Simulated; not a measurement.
# Trial structures of Ge2Cl: starts and ends

Method: DFT PBE, scalar-relativistic, plane waves, PAW. All cells share a 420 eV cutoff and Γ-centred k meshes spaced about 0.3 Å⁻¹ or finer (0.25 for metals, 2π included). No spin polarisation in the final relaxations.

Each guess was relaxed in cell and atoms at zero pressure, within the symmetry of its start. These are static total energies at zero pressure. Coordination counts Cl atoms around Ge (those within 1.25 times the shortest such distance or 1.15 times the sum of covalent radii; a plus sign parts nearer from farther groups; the shortest distance is added where it is long for a bond; a slash parts the counts of unlike sites).

```tsv
guess	made from	start group	V start (Å³/atom)	end group	V end (Å³/atom)	coordination at the end	gap on mesh (eV)	E over the lowest end (meV/atom)
1	a cell proposed by chemical analogy	P-3m1	25.9	P-3m1	29.0	Ge 1/3 from 3.8 Å	0	0
2	a cell proposed by chemical analogy	Pmna	24.1	Pmna	28.8	Ge 1/1+2 from 3.9 Å	0	21
3	a cell proposed by chemical analogy	R-3m	25.9	?	?	?	?	?
4	a cell proposed by chemical analogy	P6_3/mmc	25.9	P6_3/mmc	29.0	Ge 1/3 from 3.8 Å	0	9
```

Guess 3 as it starts:

```cif
data_structure
_symmetry_space_group_name_H-M 'R-3m:H'
_symmetry_Int_Tables_number 166
_cell_length_a 4.0000
_cell_length_b 4.0000
_cell_length_c 33.6000
_cell_angle_alpha 90.000
_cell_angle_beta 90.000
_cell_angle_gamma 120.000
_cell_volume 465.58
loop_
_atom_site_label
_atom_site_type_symbol
_atom_site_symmetry_multiplicity
_atom_site_Wyckoff_symbol
_atom_site_fract_x
_atom_site_fract_y
_atom_site_fract_z
_atom_site_occupancy
Ge1 Ge 6 c 0.33333 0.66667 0.93867 1
Ge2 Ge 6 c 0.33333 0.66667 0.70317 1
Cl1 Cl 6 c 0.33333 0.66667 0.87467 1
```

**Question.** Predict the end of this guess and its energy over the lowest end.

**Answer.** It ends in space group R-3m (No. 166), with a = 4.127 Å, c = 35.418 Å, 29.0 Å³/atom and no gap; its coordination is Ge 1/3 from 3.8 Å. It lies 0 meV/atom over the lowest end, within the noise of guess 1 and below guess 4. Counting Cl atoms around Ge, this end and the lowest (guess 1) both have Ge 1/3 from 3.8 Å. This end and the lowest (guess 1) both hold Ge–Ge nets.

```cif
data_structure
_symmetry_space_group_name_H-M 'R-3m:H'
_symmetry_Int_Tables_number 166
_cell_length_a 4.1265
_cell_length_b 4.1265
_cell_length_c 35.4183
_cell_angle_alpha 90.000
_cell_angle_beta 90.000
_cell_angle_gamma 120.000
_cell_volume 522.31
loop_
_atom_site_label
_atom_site_type_symbol
_atom_site_symmetry_multiplicity
_atom_site_Wyckoff_symbol
_atom_site_fract_x
_atom_site_fract_y
_atom_site_fract_z
_atom_site_occupancy
Ge1 Ge 6 c 0.33333 0.66667 0.94288 1
Ge2 Ge 6 c 0.33333 0.66667 0.70183 1
Cl1 Cl 6 c 0.33333 0.66667 0.88136 1
```

The zero of energy is the elements' standard structures at the same level (Cl₂ as a molecule); no fitted shifts are applied.

**Question.** Is the lowest end bound against the elements?

**Answer.** Yes: its formation energy is −0.38 eV/atom. It lies below the elements, which doesn't yet make it stable against other compounds or structures.

Weakly bound directions are ill-defined at this level, which has no dispersion term (P-3m1, R-3m, P6_3/mmc, Pmna), and this can change margins and order among such cells. The zero gap of P-3m1, P6_3/mmc, Pmna may come from the functional, which often closes small gaps, or the cell may be a true semimetal. With atoms moved at random, P-3m1 came back. Without a clear test, and held by symmetry: R-3m, P6_3/mmc and Pmna. A lower structure may well exist outside this small set. Some structure types and database cells were kept out of the candidates from the start, so a known form may be missing.

Run times: 8 of the runs behind this (PBE cell relaxation; inputs of 6 to 12 atoms) took 62 s to 20 min of wall time each (median 6.5 min), on one thread of Intel Xeon at 2.5 GHz (Skylake/Cascade Lake). Launch command: `dft run input.yaml --threads 1 --pin off --max-ram 2560MiB --backend cpu --events-out ev --progress --plain --runs-dir out`. The hosts were shared, and the program was a development build.
